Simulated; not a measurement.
All numbers below come from DFT PBE, scalar-relativistic, plane waves, PAW. All cells share a 420 eV cutoff and Γ-centred k meshes spaced about 0.3 Å⁻¹ or finer (0.25 for metals, 2π included). No spin polarisation.

This relaxed Zr3TiB4 cell comes from a structure search over trial cells.

```
CELL_PARAMETERS angstrom
3.12442 0.00000 0.00000
-1.56221 2.70583 0.00000
0.00000 0.00000 12.25597
ATOMIC_POSITIONS crystal
Zr 0.00000 0.00000 0.72739
Zr 0.00000 0.00000 0.27261
Zr 0.33333 0.66667 0.50000
Ti 0.00000 0.00000 0.00000
B 0.33333 0.66667 0.87027
B 0.66667 0.33333 0.86999
B 0.33333 0.66667 0.12973
B 0.66667 0.33333 0.13001
```

Task: Is it a true minimum?

Result: As far as tested, yes. The phonons on a 3×3×1 q mesh of the computed 8-atom cell show no imaginary mode. (Phonon run: 12×12×4 k mesh, Gaussian smearing of 0.10 eV.) After random moves of the atoms it relaxes back. The optical modes at Γ run from 27 to 799 cm⁻¹. Zr on a site of symmetry 3m has 6 B at 2.51 Å, 6 Zr at 3.12 Å, 3 Zr at 3.32 Å and 1 Ti at 3.34 Å; around Zr on a site of symmetry -6m2 lie 6 Zr at 3.12 Å and 6 Zr at 3.32 Å; Ti is surrounded by 12 B at 2.40–2.41 Å, 6 Ti at 3.12 Å and 2 Zr at 3.34 Å; B on its first site has 3 B at 1.80 Å, 3 Ti at 2.40 Å and 3 Zr at 2.51 Å; 1 more site not described.

Phonons of metals hang on the k mesh and the smearing.

Wall time of the runs, where recorded: PBE cell relaxation (8 atoms), 77 s on one thread; PBE phonon run, 12 min on 3 threads. They ran on Intel Xeon Platinum 8488C (Sapphire Rapids). This isn't a like-for-like benchmark. The hosts were shared, so the times are rough. The program was a development build.
